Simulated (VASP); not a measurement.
Set up this calculation in VASP 6.6.1, as the native input.

```yaml
Task: single point
Functional: PBEsol
Potentials_or_basis: VASP PAW PBE potentials, release 64 (C, O)
Cutoff: 520 eV
k_mesh: 2 × 2 × 1
Occupations: fermi-dirac, width 0.02 eV
Spin: no spin polarisation
Dipole_correction: no
Further_INCAR_settings: LREAL = Auto; ALGO = Fast; EDIFF = 1e-06; NBANDS = 60
```

The structure of C19O2 lies in POSCAR:

```
C19O2
1.0
    7.3980000000      0.0000000000      0.0000000000
   -3.6990000000      6.4068560000      0.0000000000
    0.0000000000      0.0000000000     11.0000000000
C O
19 2
Direct
   -0.0288229373     -0.0123301768      0.0717003139
    0.1958742953      0.1047420612      0.0948641866
   -0.0236534687      0.3244163255      0.0648691281
    0.1995255456      0.4365199613      0.0642475486
   -0.0213698596      0.6573033396      0.0695532061
    0.1957837189      0.7630271280      0.0712523797
    0.3128666136     -0.0123054406      0.0946307105
    0.5376263753      0.1049060972      0.0715912461
    0.3129846911      0.3295119108      0.0718406716
    0.5301334138      0.4352577900      0.0699012874
    0.3092370823      0.6560614695      0.0639063595
    0.5324389696      0.7681789459      0.0645933399
    0.6446120188     -0.0085831267      0.0640981014
    0.8642079002      0.1011783994      0.0642665185
    0.6433804349      0.3220567220      0.0698531053
    0.8663671898      0.4343345672      0.0657687975
    0.6423999767      0.6582364180      0.0657648702
    0.8654100019      0.7705165484      0.0697123118
    1.0749869501      0.6009203126      0.3644475894
    1.2543502718      1.0457945206      0.2072873949
    0.9992336458      0.6411371871      0.4413054631
```

The cell was built by a generator and needn't be a form met in nature.

These files were run (other wordings do the same):

INCAR

```
  ALGO = Fast
  EDIFF = 1E-6
  ENCUT = 520
  GGA = PS
  ISIF = 2
  ISMEAR = -1
  LASPH = T
  LCHARG = F
  LREAL = Auto
  LWAVE = F
  NBANDS = 60
  NELM = 100
  PREC = Accurate
  SIGMA = 0.02
```

KPOINTS

```
k-points
0
Gamma
  2 2 1
```

Potentials or basis: VASP PAW PBE potentials, release 64 (C, O).

Run with:

```console
$ cat potpaw_PBE.64/C/POTCAR potpaw_PBE.64/O/POTCAR > POTCAR
$ mpirun -np 1 vasp_std > vasp.out
```

Results of the run:

- Largest force: 1.023 eV/Å
- Band gap on the k mesh: 0.24 eV, direct

Caveat: the k mesh is coarse (spacing up to 0.49 Å⁻¹), so the values aren't converged; the standard files for N, O and F lose accuracy on very short bonds; the PAW data sets were made with another functional, which shifts forces and pressure a little.

Run time: 2 min on 1 thread of Intel(R) Xeon(R) 6975P-C (Granite Rapids), with other jobs on the host, peak memory 0.58 GiB.
